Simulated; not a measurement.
Zn started on a Si site in β-Si3N4, 42 atoms, charge 0 (first site at 0.232, 0.406, 0.417 in fractions of the cell)

All numbers come from an electronic-structure code (PAW, plane waves, no spin–orbit coupling) at the single k point (¼, ¼, ¼) without its symmetry partners. The atoms were relaxed with PBEsol in a fixed cell; other functionals are single points on those atoms unless said otherwise. The valence top and gap of the host come from its small cell on a dense mesh, with the band extrema sought between the mesh points, lined up by the mean potential, PBEsol gap 4.19 eV, r²SCAN gap 4.98 eV.

Cell: a = 7.625 Å, b = 7.625 Å, c = 8.731 Å, α = 90.00°, β = 90.00°, γ = 120.00°.

Nearest atoms after relaxation, from the placed atom (for vacancies from the middle of the vacant sites): N at 1.88 Å, N at 1.89 Å, N at 1.90 Å, N at 1.91 Å, Si at 2.92 Å, Si at 2.92 Å, Si at 3.05 Å, N at 3.06 Å.

Chemical potentials μ are those of reference phases of the elements at zero temperature by the same functional (the usual solids, diamond for C, grey Sn, and the molecules H2, N2, O2, F2, Cl2, Br2 and S8).

| functional | E(defect) − E(host) − Σ nμ + q·E_VBM (eV) | monopole (eV) | alignment (eV) | formation energy at E_F = VBM (eV) | moment (μB) | wall time, shared host |
| --- | --- | --- | --- | --- | --- | --- |
| PBEsol | 6.45 | 0.00 | 0.00 | 6.45 | 2.0 | 27 s on 7 threads of Neoverse-V2 (relaxation) |
| r²SCAN | 6.51 | 0.00 | 0.00 | 6.51 | 2.0 | 30 s on 7 threads of Neoverse-V2 |

r²SCAN one-electron levels near the gap (the ten most localised at most), from the host's valence top:

```csv
level (eV),spin,filling,atoms sharing it,element of the atom with most weight
0.07,down,0.00,8.9,N
0.37,down,0.00,3.5,N
```

PBEsol tends to spread a hole over several anions where a hybrid would trap it on one, and single points on PBEsol atoms lack that distortion.

All elements are taken at their own reference at once; growth conditions shift these energies, within the limits that competing phases set.

One k point and a cell of this size can leave errors of several tenths of an eV in such numbers.
